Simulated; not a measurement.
This ZrS structure is the end of a relaxation. The cell was found from a structure generator's guess, not taken from experiment.

All numbers below come from DFT PBE, scalar-relativistic, plane waves, PAW. Cutoff 420 eV, Γ-centred mesh, Gaussian smearing, no spin polarisation.

```
Zr S
1.0
     2.55371   -2.55369    0.00000
     2.55371    2.55369    0.00000
    -0.02585    0.00000    5.51668
Zr S
2 2
Direct
  0.25936 0.25936 0.31166
  0.74064 0.74064 0.68834
  0.75722 0.75722 0.20392
  0.24278 0.24278 0.79608
```

Formation energies are uncorrected and refer to the elements' standard structures at the same level.

(1) Find its symmetry and describe it.

(2) How far does it lie from the elements in energy?

(3) Is it a metal?

Answers

(1) C2/m (No. 12). Conventional cell: a = 5.107 Å, b = 5.107 Å, c = 5.517 Å, β = 90.3°. Zr has 5 S at 2.61–2.67 Å, 1 S at 2.85 Å and 4 Zr at 3.21–3.37 Å; around S lie 5 Zr at 2.61–2.67 Å and 1 Zr at 2.85 Å.

(2) −1.48 eV/atom. Whether it is stable depends on the other phases of the system, which aren't compared here.

(3) Yes, bands cross the Fermi level on the 14×14×8 mesh.

The last run used a 14×14×8 mesh (in the run's order of axes) for its 4-atom cell and Gaussian smearing of 0.10 eV. The reference form of S is held partly by dispersion forces, which this level lacks. This cell was reached by moving the atoms of another relaxed cell at random and relaxing again, last within the group found; it had no such test of its own.

Wall time of the runs with 4 atoms in the input, where recorded: PBE single point (2 runs), 4.2 to 21 s each; PBE cell relaxation, 3.6 min. They ran on one thread of Arm Neoverse V2. Launch command: `dft run input.yaml --threads 1 --pin off --max-ram 2560MiB --backend cpu --events-out ev --progress --plain --runs-dir out`. The times give a sense of scale, and aren't a controlled comparison. The hosts were shared, and the program was a development build.
